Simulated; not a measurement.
# Be2C: response at fixed volumes, part 2 of 2

This session takes Be2C and sets out to find the volume at zero pressure and compute its response at set volumes.

DFT PBEsol, scalar-relativistic, plane waves, PAW. Earlier steps stand in the parts before.

## (9) Phonons at Γ at 1.000 V0

Input file input.yaml:

```yaml
crystal:
  lattice:
    - [0.0, 2.1554, 2.1554]
    - [2.1554, 0.0, 2.1554]
    - [2.1554, 2.1554, 0.0]
  atoms:
    - { symbol: C, position: [0.0, 0.0, 0.0] }
    - { symbol: Be, position: [0.25, 0.25, 0.25] }
    - { symbol: Be, position: [0.75, 0.75, 0.75] }
basis:
  ecutwfc: 420
kpoints:
  mp_grid: { grid: [12, 12, 12] }
hamiltonian:
  xc: pbesol
scf:
  occupations: { method: fixed }
output:
  eigenvalues: true
phonons:
  method: dfpt
  dielectric: true
  rigid_motions: translations
  eigenvectors: true
```

Started as:

```sh
$ dft run input.yaml --threads 1 --pin off --max-ram 1228MiB --backend cpu --events-out ev --progress --plain --runs-dir out
```

Output:

```text
Warning: RAYON_NUM_THREADS=1 ignored (pool sized by the plan → 1); use --threads N
Engine: dft, aarch64-unknown-linux-gnu
Pseudopotentials: kind: paw
Pseudopotential: C, paw, valence charge 4, recommended cutoff 420 eV (normal), C.paw
Pseudopotential: Be, paw, valence charge 2, recommended cutoff 420 eV (normal), Be.paw
Functional definition: PBEsol
  exchange = pbesol_x
  correlation = pbesol_c
Crystal: 3 atoms, lattice volume = 20.027 Å³
Basis set: ecut = 420 eV, 387 PW (Γ), exchange–correlation on 48×48×48 points (8 copies of the dense FFT grid, shifted against one another)
Bands: 8, of which v1, the nominal top of the filled ones, is band 4 counted from 1 (3 counted from 0)
Symmetry: 48 space group operations
k-points: 280 of 1728 (irreducible under 4 space group operations, time reversal used)
Non-local potential: C, projectors of the file, l = 0: 2, l = 1: 2, l = 2: 1
Non-local potential: Be, projectors of the file, l = 0: 2, l = 1: 2, l = 2: 1
PAW form: soft (Blöchl's): semilocal exchange-correlation on the pseudo side does not see the compensation charge
PAW frozen core: C, regenerated for the run's functional, and the local potential with it (the file was generated under x = pbe(κ = 0.804, μ = 0.2195149727645171), c = pbe(β = 0.06672455060314922))
PAW frozen core: Be, regenerated for the run's functional, and the local potential with it (the file was generated under x = pbe(κ = 0.804, μ = 0.2195149727645171), c = pbe(β = 0.06672455060314922))
PAW one-centre angular grid: C, 110 points (default); XC on 64 Gauss nodes
PAW one-centre angular grid: Be, 110 points (default); XC on 64 Gauss nodes
Initial density: superposition of atomic densities (neutral atoms: chi_scale 0, normalization atom), corrected by the library's trained network
Initial wavefunctions: pseudopotential atomic-orbital guess
Functional: x = pbesol(κ = 0.804, μ = 0.12345679012345678), c = pbesol(β = 0.046)
SCF iter   1: F=—  HF=-428.171056 eV  |F-HF|=—  |Δ(HF+E_count)|=         —  Δρ=5.27e-3  dr2=6.74e-3  ethr=1.77e-3  ⟨swp⟩=4.4  Hψ=15022  notcnv=0  defer=290
preconditioner: auto → none  [insulator: Δε(μ)=1.014 eV  Ē_g=13.968 eV  n_scr=0 (ndim 8)  ℏωp=23.5 eV  f_vac=0.000  ε∞_Penn≈3.8]
SCF iter   2: F=—  HF=-428.169008 eV  |F-HF|=—  |Δ(HF+E_count)|=   2.05e-3  Δρ=1.30e-3  dr2=2.49e-4  ethr=8.42e-5  ⟨swp⟩=2.3  Hψ=5272  notcnv=0  defer=556
SCF iter   3: F=—  HF=-428.168894 eV  |F-HF|=—  |Δ(HF+E_count)|=   1.13e-4  Δρ=4.16e-4  dr2=2.21e-5  ethr=3.11e-6  ⟨swp⟩=2.6  Hψ=3385  notcnv=0  defer=459
SCF iter   4: F=—  HF=-428.168870 eV  |F-HF|=—  |Δ(HF+E_count)|=   2.47e-5  Δρ=3.95e-5  dr2=1.26e-7  ethr=2.77e-7  ⟨swp⟩=2.0  Hψ=3140  notcnv=0  defer=14
SCF iter   5: F=—  HF=-428.168870 eV  |F-HF|=—  |Δ(HF+E_count)|=   1.28e-7  Δρ=3.20e-6  dr2=1.93e-9  ethr=1.57e-9  ⟨swp⟩=2.6  Hψ=3454  notcnv=0
SCF iter   6: F=-428.168870 eV  HF=-428.168870 eV  |F-HF|=1.71e-13  |Δ(HF+E_count)|=  6.91e-10  Δρ=7.29e-8  dr2=4.22e-13  ethr=1.25e-12  ⟨swp⟩=6.9  Hψ=11901  notcnv=0
SCF 1 converged in 6 iterations: F = -428.168870 eV  dr2 = 4.22e-13
NSCF: frozen V_eff on 8 k-points
DFPT response loops at Γ: preconditioner auto → none (the input reference at scf.mixing.eps_inf says where Resta's filter doesn't serve); β = 0.50; Broyden in place of MSR1
── the response to a field inside a basis, on 12×12×12 k-points: an SCF that follows is theirs, and a resumed run solves both again ──
Bands: 5, of which v1, the nominal top of the filled ones, is band 4 counted from 1 (3 counted from 0)
k-points: 182 of 1728 (irreducible under 12 space group operations)
Initial density: handed on by an earlier stage of this run
Initial wavefunctions: pseudopotential atomic-orbital guess (no wavefunctions were taken with the density)
Eigensolver: Dense (182 Hₖ)
SCF iter   1: F=—  HF=-428.170140 eV  |F-HF|=—  |Δ(HF+E_count)|=         —  Δρ=3.63e-4  dr2=4.26e-6  ethr=1.00e-1
preconditioner: auto → none  [insulator: Δε(μ)=1.278 eV  Ē_g=10.968 eV  n_scr=0 (ndim 8)  ℏωp=23.5 eV  f_vac=0.000  ε∞_Penn≈5.6]
SCF iter   2: F=—  HF=-428.170142 eV  |F-HF|=—  |Δ(HF+E_count)|=   2.10e-6  Δρ=1.78e-4  dr2=9.32e-7  ethr=5.33e-8
SCF iter   3: F=—  HF=-428.170143 eV  |F-HF|=—  |Δ(HF+E_count)|=   8.58e-7  Δρ=4.78e-5  dr2=1.69e-7  ethr=1.16e-8
SCF iter   4: F=-428.170143 eV  HF=-428.170143 eV  |F-HF|=6.00e-11  |Δ(HF+E_count)|=   8.58e-9  Δρ=2.65e-6  dr2=5.17e-10  ethr=2.12e-9
SCF 1 converged in 4 iterations: F = -428.170143 eV  dr2 = 5.17e-10
DFPT response loops at Γ: mixed as the last ones told, above
SCF converged after 6 iterations
Free energy (F): -428.168870 eV
Harris-Foulkes:  -428.168870 eV  (|F-HF|=1.71e-13)
Internal energy: -428.168870 eV  (E = F + TS)
E sigma→0 (E₀):  -428.168870 eV
Fermi energy:    9.690620 eV
--- Per-component energies (eV) ---
  E_band       = 25.594094
  E_kinetic    = 135.753950
  E_local      = -86.315435  (includes V_loc(G=0)·N_el)
  E_nonlocal   = 35.432348
  E_hartree    = 26.929336
  E_xc         = -88.958452
  E_vxc        = -103.585609  (∫ρ·V_xc dr)
  E_paw        = -209.848869  (= ΣΔE_a)
  E_vpaw       = -9.549841  (= ΣTr[D̂ρ^β])
  E_aug_tail   = 0.000007  (compensation charges beyond the density's cutoff)
  E_ewald      = -241.201918
  E_core_change = 0.040163  (= ΣΔE_core)
  E_smearing   = -0.000000  (= −TS)
  E_closure    = 0.000000  (closes the sum)
  Σ components = -428.168870   (vs F -428.168870, Δ=0.00e0)
--- Band table (eV; the first three rows and the last of 280) ---
  k-point 0: bands = ["-5.4256", "9.6906", "9.6906", "9.6906", "13.8074", "13.8074", "13.8074", "16.5303"]
  k-point 1: bands = ["-5.3139", "8.6972", "9.4653", "9.4653", "14.1346", "14.1346", "14.4652", "16.7841"]
  k-point 2: bands = ["-4.9814", "6.7966", "8.9856", "8.9856", "14.7919", "14.7919", "15.3436", "17.5032"]
  k-point 279: bands = ["-1.4259", "3.3100", "3.7263", "3.7263", "15.3592", "17.8825", "19.3022", "19.3022"]
--- Phonons (Γ-DFPT): 2 representative perturbations + reference, on 280 of 1728 k-points (Σ response iterations 5) ---
  k mesh reduced under 4 symmetry operations, with k and −k counted as one. Each operation leaves every solved perturbation unchanged. A smaller set is not considered because the run solves the response to a homogeneous field
  ASR residual: 2.845e-5 → 0.000e0 eV/Å²; symmetrization residual: 4.044e-7 eV/Å²
  ASR residual per site (eV/Å²): 2.85e-5 2.93e-6 2.93e-6
  Γ frequencies (cm⁻¹): 0.00 0.00 0.00 653.92 653.92 653.92 708.35 708.35 708.35
  ε∞ (high-frequency dielectric tensor):
        6.982727     0.000000     0.000000
        0.000000     6.982727    -0.000000
        0.000000    -0.000000     6.982727
  ε⁰ (static dielectric tensor: ions relaxed, cell fixed):
       14.423775     0.000000    -0.000000
        0.000000    14.423775     0.000000
       -0.000000     0.000000    14.423775
  ε⁰ − ε∞ (ionic part):
        7.441048     0.000000    -0.000000
        0.000000     7.441048     0.000000
       -0.000000     0.000000     7.441048
  softest optical mode at Γ: 653.92 cm⁻¹; the repairs (sum rule, projections) moved no ω² at Γ by more than (0.87 cm⁻¹)²
  Born effective charges Z* (e; rows j = field, columns β = displacement):
    site 0:
        -3.05520    0.00000   -0.00000
        -0.00000   -3.05520   -0.00000
         0.00000    0.00000   -3.05520
    site 1:
         1.52760   -0.00000    0.00000
         0.00000    1.52760    0.00000
        -0.00000   -0.00000    1.52760
    site 2:
         1.52760   -0.00000   -0.00000
        -0.00000    1.52760   -0.00000
        -0.00000   -0.00000    1.52760
  Z* charge neutrality: 1.004e-3 e pre-enforcement
  solved inside a basis spanned on kpoints, on 12×12×12 k-points, its susceptibility summed on 16×16×16: ε∞ is read to err by 2.0e-2, Z* by 1.1e-2 e (field_mesh: kpoints solves on kpoints); Z* is corrected for what the basis lacks
  optical modes at Γ without the LO–TO term, one row a degenerate level:
      ω (cm⁻¹)  modes    IR ((D/Å)²/amu)
        653.92      3            89.6309
        708.35      3             0.0000
  optical modes at Γ + LO–TO along q̂ = [1.0000, 0.0000, 0.0000]:
      ω (cm⁻¹)  modes    IR ((D/Å)²/amu)
        653.92      2            59.7539
        708.35      3             0.0000
        939.83      1            29.8770
  optical modes at Γ + LO–TO along q̂ = [0.0000, 1.0000, 0.0000]:
      ω (cm⁻¹)  modes    IR ((D/Å)²/amu)
        653.92      2            59.7539
        708.35      3             0.0000
        939.83      1            29.8770
  optical modes at Γ + LO–TO along q̂ = [0.0000, 0.0000, 1.0000]:
      ω (cm⁻¹)  modes    IR ((D/Å)²/amu)
        653.92      2            59.7539
        708.35      3             0.0000
        939.83      1            29.8770
```

It took 64 s on 1 thread of an Arm CPU, shared host; peak memory 0.6 GiB.

Optical levels at the zone centre, without the three acoustic modes and without the macroscopic field of LO modes (i: imaginary):

```tsv
cm⁻¹	modes	IR intensity ((D/Å)²/amu)
654	3	89.63
708	3	0.00
```

Displacements in the lowest optical mode (654 cm⁻¹), eigenvector over the root of the mass, scaled so that the longest move is 1. It is one member of a degenerate level, so its direction within the level is arbitrary.

```tsv
atom	x	y	z
C1	0.00	0.99	0.14
Be2	0.00	-0.66	-0.09
Be3	0.00	-0.66	-0.09
```

Displacements in the highest mode (708 cm⁻¹), eigenvector over the root of the mass, scaled so that the longest move is 1. It is one member of a degenerate level, so its direction within the level is arbitrary.

```tsv
atom	x	y	z
C1	0.00	0.00	0.00
Be2	0.34	0.89	-0.32
Be3	-0.34	-0.89	0.32
```

Diagonal Born charges in e, distinct sites:

```tsv
atom	Z*xx	Z*yy	Z*zz	mean
C1	-3.06	-3.06	-3.06	-3.06
Be2	1.53	1.53	1.53	1.53
```

Each polar mode adds Δε = (4.92064×10⁷/V)·S/ν² along x (S its oscillator strength in e²/amu, ν in cm⁻¹, V = 20.03 Å³):

```tsv
ν (cm⁻¹)	S_xx	Δε
653.9	1.2950	7.44
```

The sum is 7.44; with ε∞,xx = 6.98 that makes 14.42, and the run's static tensor has 14.42.

For a wave vector along x the longitudinal modes lie at 940 cm⁻¹. The Lyddane–Sachs–Teller product Π(ν_LO/ν_TO)² = 2.07 matches ε0/ε∞ = 2.07.

## (10) Summary of results

This closing draws on all 2 parts.

```
                                                                                                              quantity                    value
                                                                  reference volume V0, last point of the coarse search  6.68 Å³/atom at 0.0 GPa
                                                                                             pressure, gap at 1.000 V0         0.0 GPa, 1.08 eV
                                                                             optical modes at Γ (without the LO field)          654 to 708 cm⁻¹
                                                                                                  ε∞, principal values                     6.98
                                                                                                 ε0 with the ions free                     14.4
                                                                                                     mean Born charges      C -3.06, Be +1.53 e
                                                                                                LO modes for q along x                 940 cm⁻¹
step 7, run with occupations.method tetrahedron_uncorrected, scf.algorithm direct_min, width left out (against step 6)                  refused
```

No zone-centre mode is imaginary. That tests stability at Γ alone. Of the static screening, 52 % comes from the ions' motion.

The gaps are Kohn-Sham values of a semilocal functional, not quasiparticle or optical gaps. Such gaps usually fall short of the measured ones.
